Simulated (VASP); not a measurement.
# Ga2AsP (R3m) in VASP: settings compared, part 2 of 3

VASP 6.6.1. Earlier steps stand in the parts before.

## 3. Band structure, LDA

This run uses another cell than the first one, of 20.85 Å³/atom, 0.949 times its volume.

The input, INCAR:

```
SYSTEM = Ga2AsP
PREC = Accurate
ENCUT = 300
EDIFF = 1E-6
ISMEAR = 0
SIGMA = 0.02
LREAL = .False.
LASPH = .True.
NELM = 60
ALGO = Normal
ISIF = 2
LWAVE = .False.
LCHARG = .False.
GGA = CA
NBANDS = 26
```

The input, KPOINTS:

```
regular mesh
0
Gamma
  4 4 4
  0 0 0
```

The input, POSCAR:

```
Ga2AsP                                  
1.0
   -0.0000000000     -2.7603323470     -2.7603323470
   -2.7603323470     -0.0000000000     -2.7603323470
    2.7279439724      2.7279439724     -5.4882763194
  Ga              As              P             
     2     1     1
Direct
     0.4976477560184025    0.4976477560184025    0.5070567319447926
     0.0026337986653521    0.0026337986653521    0.9920986040039438
     0.8750144442938348    0.8750144442938348    0.3749566671184957
     0.3747040010224107    0.3747040010224107    0.8758879969327680
```

The input, KPOINTS_OPT:

```
path GLB1,BZGX,QFP1Z,LP
15
line-mode
reciprocal
 0.0000000000  0.0000000000  0.0000000000  G
 0.0000000000 -0.5000000000  0.0000000000  L

 0.0000000000 -0.5000000000  0.0000000000  L
 0.3750000000 -0.3125000000  0.1875000000  B1

 0.3125000000 -0.3125000000  0.5000000000  B
 0.0000000000  0.0000000000  0.5000000000  Z

 0.0000000000  0.0000000000  0.5000000000  Z
 0.0000000000  0.0000000000  0.0000000000  G

 0.0000000000  0.0000000000  0.0000000000  G
 0.3437500000 -0.3437500000  0.0000000000  X

 0.3437500000 -0.3125000000  0.3437500000  Q
 0.5000000000  0.0000000000  0.5000000000  F

 0.5000000000  0.0000000000  0.5000000000  F
 0.4687500000  0.0000000000  0.6562500000  P1

 0.4687500000  0.0000000000  0.6562500000  P1
 0.0000000000  0.0000000000  0.5000000000  Z

 0.0000000000 -0.5000000000  0.0000000000  L
 0.0000000000 -0.4687500000  0.3437500000  P
```

Potentials or basis: VASP PAW LDA potentials, release 64 (Ga_d, As, P).

Launch:

```bash
cat potpaw_LDA.64/Ga_d/POTCAR potpaw_LDA.64/As/POTCAR potpaw_LDA.64/P/POTCAR > POTCAR
mpirun -np 1 vasp_std > vasp.out
```

Wall time 1.8 min (1 thread of Intel Xeon Platinum 8375C at 2.90GHz (Ice Lake), shared host); peak memory 0.16 GiB.

The run converged. Its results:

- Free energy: -19.8820 eV
- Largest force: 0.006 eV/Å
- Band gap on the k mesh: 0.98 eV, direct
- Band gap along the path: 0.98 eV, direct

Forces in eV/Å, atoms in the order of the input:
```
Ga  -0.001 -0.001  0.001
Ga  -0.003 -0.003  0.003
As   0.003  0.003 -0.003
P    0.001  0.001 -0.001
```

Levels at the corners of the path, in eV from the valence-band top:
```csv
point,band 16,band 17,band 18,band 19,band 20,band 21
Γ,-0.04,0.00,0.00,0.98,1.19,3.56
L,-3.39,-2.44,-1.99,1.86,2.34,4.78
L,-3.39,-2.44,-1.99,1.86,2.34,4.78
B1,-3.89,-2.38,-2.19,2.39,2.56,5.08
B,-3.89,-2.38,-2.19,2.39,2.56,5.08
Z,-1.11,-0.50,-0.50,1.35,1.83,4.26
Z,-1.11,-0.50,-0.50,1.35,1.83,4.26
Γ,-0.04,0.00,0.00,0.98,1.19,3.56
Γ,-0.04,0.00,0.00,0.98,1.19,3.56
X,-3.79,-2.53,-2.14,2.11,3.61,4.24
Q,-3.79,-2.53,-2.14,2.11,3.61,4.24
F,-2.84,-1.21,-1.21,1.16,1.26,1.58
F,-2.84,-1.21,-1.21,1.16,1.26,1.58
P1,-2.84,-1.98,-1.36,1.32,1.83,2.05
P1,-2.84,-1.98,-1.36,1.32,1.83,2.05
Z,-1.11,-0.50,-0.50,1.35,1.83,4.26
L,-3.39,-2.44,-1.99,1.86,2.34,4.78
P,-2.84,-1.98,-1.36,1.32,1.83,2.05
```

Caveat: the k mesh is coarse (spacing up to 0.47 Å⁻¹), so the values aren't converged; the cutoff is under 1.25 times the usual one of these potentials, so pressure, stress and relaxed cells hold a basis-set (Pulay) error.

## 4. Band structure, PBEsol

This run uses another cell than the first one, of 18.68 Å³/atom, 0.851 times its volume.

The input, INCAR:

```
ALGO = Normal
EDIFF = 1E-7
ENCUT = 200
GGA = PS
ISIF = 2
ISMEAR = 0
LASPH = True
LCHARG = False
LREAL = False
LWAVE = False
NELM = 60
PREC = Accurate
SIGMA = 0.02
```

The input, KPOINTS:

```
k-points
0
Gamma
  7 7 7
```

The input, POSCAR:

```
Ga2AsP                                  
1.0
    0.0000000000     -2.6530419342     -2.6530419342
   -2.6530419342     -0.0000000000     -2.6530419342
    2.6545277390      2.6545277390     -5.3075696732
  Ga              As              P             
     2     1     1
Direct
     0.4970898293577273    0.4970898293577273    0.5087305119268181
     0.0028585893081236    0.0028585893081236    0.9914242320756291
     0.8756072878491349    0.8756072878491349    0.3731781364525953
     0.3744442934850142    0.3744442934850142    0.8766671195449572
```

KPOINTS_OPT is that of step 3.

Potentials or basis: VASP PAW PBE potentials, release 64 (Ga_d, As, P).

Launch:

```bash
cat potpaw_PBE.64/Ga_d/POTCAR potpaw_PBE.64/As/POTCAR potpaw_PBE.64/P/POTCAR > POTCAR
mpirun -np 1 vasp_std > vasp.out
```

OUTCAR:

```text
EDIFF = 1E-7
   ENCUT = 200
   GGA = PS
   ISIF = 2
   ISMEAR = 0
   LASPH = True
   LREAL = False
   NELM = 60
   PREC = Accurate

 ion  position               nearest neighbor table
   1  0.497  0.497  0.509-   4 2.26   3 2.32   3 2.32   3 2.32
   2  0.003  0.003  0.991-   4 2.28   4 2.28   4 2.28   3 2.34
   3  0.876  0.876  0.373-   1 2.32   1 2.32   1 2.32   2 2.34
   4  0.374  0.374  0.877-   1 2.26   2 2.28   2 2.28   2 2.28

  LATTYP: Found a trigonal (rhomboedric) cell.
 ALAT       =     6.5010253707
 COS(alpha) =     0.8334577195

  Lattice vectors:

 A1 = (   2.6545277390,   5.3075696732,  -2.6545277390)
 A2 = (   5.3075696732,   2.6545277390,  -2.6545277390)
 A3 = (   2.6545277390,   2.6545277390,  -5.3075696732)

Analysis of symmetry for initial positions (statically):
=====================================================================
 Subroutine PRICEL returns:
 Original cell was already a primitive cell.

 Routine SETGRP: Setting up the symmetry group for a
 trigonal (rhombohedral) supercell.

 Subroutine GETGRP returns: Found  6 space group operations
 (whereof  6 operations were pure point group operations)
 out of a pool of 12 trial point group operations.

The static configuration has the point symmetry C_3v.

Analysis of symmetry for dynamics (positions and initial velocities):
=====================================================================
 Subroutine PRICEL returns:
 Original cell was already a primitive cell.

 Routine SETGRP: Setting up the symmetry group for a
 trigonal (rhombohedral) supercell.

 Subroutine GETGRP returns: Found  6 space group operations
 (whereof  6 operations were pure point group operations)
 out of a pool of 12 trial point group operations.

The dynamic configuration has the point symmetry C_3v.

 Subroutine INISYM returns: Found  6 space group operations
 (whereof  6 operations are pure point group operations),
 and found     1 'primitive' translations
[... 118 lines left out ...]
     AMIX     =   0.40;   BMIX     =  1.00
     AMIX_MAG =   1.60;   BMIX_MAG =  1.00
  volume/ion in A,a.u.               =      18.68       126.07
  Fermi-wavevector in a.u.,A,eV,Ry     =   1.283367  2.425211 22.409204  1.647030
  Thomas-Fermi vector in A             =   2.415624
   LORBIT       =      0    0 simple, 1 ext, 2 COOP (PROOUT), +10 PAW based schemes
   GGA     = PS    functional components
   LHFCALC =     F    Hartree Fock is set to
   AEXX    =    0.0000 exact exchange contribution
   IVDW    =     0    specifies the selected vdW correction
   LEPSILON=     F    determine dielectric tensor
   LRPA    =     F    only Hartree local field effects (RPA)
 non-spin polarized calculation
 Gauss-broadening in eV      SIGMA  =   0.02
  energy-cutoff  :      200.00
  volume of cell :       74.73
 maximum number of plane-waves:       501
 NGX is ok and might be reduce to    18
   NGX =  9   NGY =  9   NGZ = 15

 number of electron      35.9999893 magnetization

 Free energy of the ion-electron system (eV)
  ---------------------------------------------------
  ext. energy  EPLUGINS =         0.00000000
  ---------------------------------------------------
  free energy    TOTEN  =       -17.69964947 eV

  energy without entropy =      -17.69964947  energy(sigma->0) =      -17.69964947

 E-fermi :   5.8318     XC(G=0): -10.5185

 val. band max:        5.6969130930   @ k =   0.0000   0.0000   0.0000
 cond. band min:       6.6870328931   @ k =  -0.4286  -0.4286   0.1429
 fundamental gap:      0.9901198001
 Fermi energy:         5.8317958901

 k-point     1 :       0.0000    0.0000    0.0000
  band No.  band energies     occupation
      1     -10.0739      2.00000
      2      -9.9811      2.00000
      3      -9.9811      2.00000
      4      -9.8762      2.00000
      5      -9.8676      2.00000
      6      -9.8676      2.00000
[... 589 lines left out ...]
     21      10.8702      0.00000
     22      11.0061      0.00000

 [... further k-points ...]

------------------------ aborting loop because EDIFF is reached ----------------------------------------

  FORCE on cell =-STRESS in cart. coord.  units (eV):
  Direction    XX          YY          ZZ          XY          YZ          ZX
  --------------------------------------------------------------------------------------
  -------------------------------------------------------------------------------------
  Total       -9.7579116     -9.7579116     -9.7579116      0.0384159     -0.0384159     -0.0384159
  in kB     -209.2149663   -209.2149663   -209.2149663      0.8236577     -0.8236577     -0.8236577
  external PRESSURE =    -209.2149663 kB  Pullay stress =       0.0000000 kB

 VOLUME and BASIS-vectors are now :
 -----------------------------------------------------------------------------
  energy-cutoff  :      200.00
  volume of cell :       74.73
      direct lattice vectors                 reciprocal lattice vectors
     0.000000000 -2.653041934 -2.653041934     0.094244642 -0.282681175 -0.094244642
    -2.653041934  0.000000000 -2.653041934    -0.282681175  0.094244642 -0.094244642
     2.654527739  2.654527739 -5.307569673     0.094191891  0.094191891 -0.094191891

 POSITION                                       TOTAL-FORCE (eV/Angst)
 -----------------------------------------------------------------------------------
      0.03164      0.03164     -5.33772        -0.014232     -0.014232      0.014232
      2.62418      2.62418     -5.27722         0.013760      0.013760     -0.013760
     -1.33241     -1.33241     -6.62671         0.000857      0.000857     -0.000857
      1.33372      1.33372     -6.63980        -0.000385     -0.000385      0.000385
 -----------------------------------------------------------------------------------
    total drift:                                0.000653      0.000653     -0.000490

  FREE ENERGIE OF THE ION-ELECTRON SYSTEM (eV)
  ---------------------------------------------------
  free  energy   TOTEN  =       -17.6996494743 eV

  energy  without entropy=      -17.6996494743  energy(sigma->0) =      -17.69964947
```

OSZICAR:

```text
N       E                     dE             d eps       ncg     rms          rms(c)
DAV:   1     0.146261572405E+03    0.14626E+03   -0.11517E+04  2012   0.128E+03
DAV:   2    -0.691656243312E+01   -0.15318E+03   -0.14986E+03  2086   0.283E+02
DAV:   3    -0.182458880206E+02   -0.11329E+02   -0.11229E+02  2296   0.736E+01
[... 43 lines left out ...]
DAV:   9    -0.871144040340E+04   -0.58852E-07     1588
       N       E                     dE             ncg
DAV:   1     0.263539816887E+05   -0.23779E+04      132
DAV:   2     0.258895563516E+05   -0.46443E+03      150
DAV:   3     0.258561085990E+05   -0.33448E+02      150
DAV:   4     0.258554688204E+05   -0.63978E+00      172
DAV:   5     0.258554581053E+05   -0.10715E-01      144
DAV:   6     0.258554573734E+05   -0.73189E-03      208
DAV:   7     0.258554573712E+05   -0.22421E-05      138
DAV:   8     0.258554573711E+05   -0.37646E-07      144
```

stdout:

```text
POSCAR found type information on POSCAR GaAsP
 POSCAR found :  3 types and       4 ions
 scaLAPACK will be used
 -----------------------------------------------------------------------------
|                                                                             |
|                                                                             |
|     You enforced a specific xc type in the INCAR file but a different       |
|     I HOPE YOU KNOW WHAT YOU ARE DOING!                                     |
|                                                                             |
 -----------------------------------------------------------------------------

 LDA part: xc-table for (Slater+PW92), standard interpolation
 POSCAR, INCAR and KPOINTS ok, starting setup
 FFT: planning ... GRIDC
 FFT: planning ... GRID_SOFT
 FFT: planning ... GRID
 WAVECAR not read
 entering main loop
 Start KPOINTS_OPT (optional k-point list driver)
k-point batch [1-44\135]
k-point batch [45-88\135]
k-point batch [89-132\135]
k-point batch [133-135\135]
```

Wall time 39 s (1 thread of Intel Xeon Platinum 8488C (Sapphire Rapids), shared host); peak memory 0.16 GiB.

The run converged, but a check on its numbers failed (symmetry, net force, bounds or a known fault of this set-up), so they aren't taken as properties of the crystal.

Caveat: the cutoff lies under the usual one of these potentials, so the numbers hold a large basis-set error; the PAW data sets were made with another functional, which shifts forces and pressure a little.

## 5. Band structure, PBEsol

This run uses another cell than the first one, of 18.68 Å³/atom, 0.851 times its volume.

The input, POSCAR:

```
Ga2AsP                                  
1.0
    0.0000000000     -2.6533680007     -2.6533680007
   -2.6533680007      0.0000000000     -2.6533680007
    2.6541078624      2.6541078624     -5.3074758631
  Ga              As              P             
     2     1     1
Direct
     0.4970765022705421    0.4970765022705421    0.5087704931883739
     0.0028535100701620    0.0028535100701620    0.9914394697895141
     0.8756176349398592    0.8756176349398592    0.3731470951804223
     0.3744523527194366    0.3744523527194366    0.8766429418416900
```

The input, INCAR.step1:

```
ALGO = Normal
EDIFF = 1E-6
ENCUT = 200
GGA = PS
ISIF = 2
ISMEAR = 0
LASPH = T
LCHARG = T
LREAL = F
LWAVE = F
NELM = 80
PREC = Accurate
SIGMA = 0.02
```

The input, KPOINTS.step1:

```
k-points
0
Gamma
  7 7 7
```

The input, INCAR.step2:

```
ALGO = Normal
EDIFF = 1E-6
ENCUT = 200
GGA = PS
ICHARG = 11
ISIF = 2
ISMEAR = 0
LASPH = T
LCHARG = F
LREAL = F
LWAVE = F
NELM = 80
PREC = Accurate
SIGMA = 0.05
```

The input, KPOINTS.step2:

```
path GLB1,BZGX,QFP1Z,LP
10
line-mode
reciprocal
 0.0000000000  0.0000000000  0.0000000000  G
 0.0000000000 -0.5000000000  0.0000000000  L

 0.0000000000 -0.5000000000  0.0000000000  L
 0.3750000000 -0.3125000000  0.1875000000  B1

 0.3125000000 -0.3125000000  0.5000000000  B
 0.0000000000  0.0000000000  0.5000000000  Z

 0.0000000000  0.0000000000  0.5000000000  Z
 0.0000000000  0.0000000000  0.0000000000  G

 0.0000000000  0.0000000000  0.0000000000  G
 0.3437500000 -0.3437500000  0.0000000000  X

 0.3437500000 -0.3125000000  0.3437500000  Q
 0.5000000000  0.0000000000  0.5000000000  F

 0.5000000000  0.0000000000  0.5000000000  F
 0.4687500000  0.0000000000  0.6562500000  P1

 0.4687500000  0.0000000000  0.6562500000  P1
 0.0000000000  0.0000000000  0.5000000000  Z

 0.0000000000 -0.5000000000  0.0000000000  L
 0.0000000000 -0.4687500000  0.3437500000  P
```

Potentials or basis: VASP PAW PBE potentials, release 64 (Ga_d, As, P).

Launch:

```bash
cat potpaw_PBE.64/Ga_d/POTCAR potpaw_PBE.64/As/POTCAR potpaw_PBE.64/P/POTCAR > POTCAR
cp INCAR.step1 INCAR
cp KPOINTS.step1 KPOINTS
mpirun -np 1 vasp_std > vasp.out
cp INCAR.step2 INCAR
cp KPOINTS.step2 KPOINTS
mpirun -np 1 vasp_std > vasp.out
```

OUTCAR:

```text
EDIFF = 1E-6
   ENCUT = 200
   GGA = PS
   ICHARG = 11
   ISIF = 2
   ISMEAR = 0
   LASPH = T
   LREAL = F
   NELM = 80
   PREC = Accurate

 ion  position               nearest neighbor table
   1  0.497  0.497  0.509-   4 2.25   3 2.32   3 2.32   3 2.32
   2  0.003  0.003  0.991-   4 2.28   4 2.28   4 2.28   3 2.34
   3  0.876  0.876  0.373-   1 2.32   1 2.32   1 2.32   2 2.34
   4  0.374  0.374  0.877-   1 2.25   2 2.28   2 2.28   2 2.28

  LATTYP: Found a trigonal (rhomboedric) cell.
[... 793 lines left out ...]
  Direction    XX          YY          ZZ          XY          YZ          ZX
  --------------------------------------------------------------------------------------
  -------------------------------------------------------------------------------------
  Total       -6.2332405     -6.2332405     -6.2332405     -1.2444175      1.2444175      1.2444175
  in kB     -133.6229941   -133.6229941   -133.6229941    -26.6767801     26.6767801     26.6767801
  external PRESSURE =    -133.6229941 kB  Pullay stress =       0.0000000 kB

 VOLUME and BASIS-vectors are now :
 -----------------------------------------------------------------------------
  energy-cutoff  :      200.00
  volume of cell :       74.74
      direct lattice vectors                 reciprocal lattice vectors
     0.000000000 -2.653368001 -2.653368001     0.094226441 -0.282653057 -0.094226441
    -2.653368001  0.000000000 -2.653368001    -0.282653057  0.094226441 -0.094226441
     2.654107862  2.654107862 -5.307475863     0.094200174  0.094200174 -0.094200174

 POSITION                                       TOTAL-FORCE (eV/Angst)
 -----------------------------------------------------------------------------------
      0.03140      0.03140     -5.33814         0.095408      0.095408     -0.095408
      2.62382      2.62382     -5.27718         0.123837      0.123837     -0.123837
     -1.33296     -1.33296     -6.62714        -0.119387     -0.119387      0.119387
      1.33315      1.33315     -6.63988        -0.099858     -0.099858      0.099858
 -----------------------------------------------------------------------------------
    total drift:                               -0.042861     -0.042861      0.060156

  FREE ENERGIE OF THE ION-ELECTRON SYSTEM (eV)
  ---------------------------------------------------
  free  energy   TOTEN  =       -15.2958937044 eV

  energy  without entropy=      -15.2958937044  energy(sigma->0) =      -15.29589370
```

It took 20 s on 1 thread of Intel Xeon 6975P-C (Granite Rapids), shared host; peak memory 0.15 GiB.

The run converged, but a check on its numbers failed (symmetry, net force, bounds or a known fault of this set-up), so they aren't taken as properties of the crystal.

Caveat: the cutoff lies under the usual one of these potentials, so the numbers hold a large basis-set error; the log is that of the step along the path at fixed density, whose energy, stress, charges and moments have no meaning; the PAW data sets were made with another functional, which shifts forces and pressure a little.

[end of part 2 of 3]
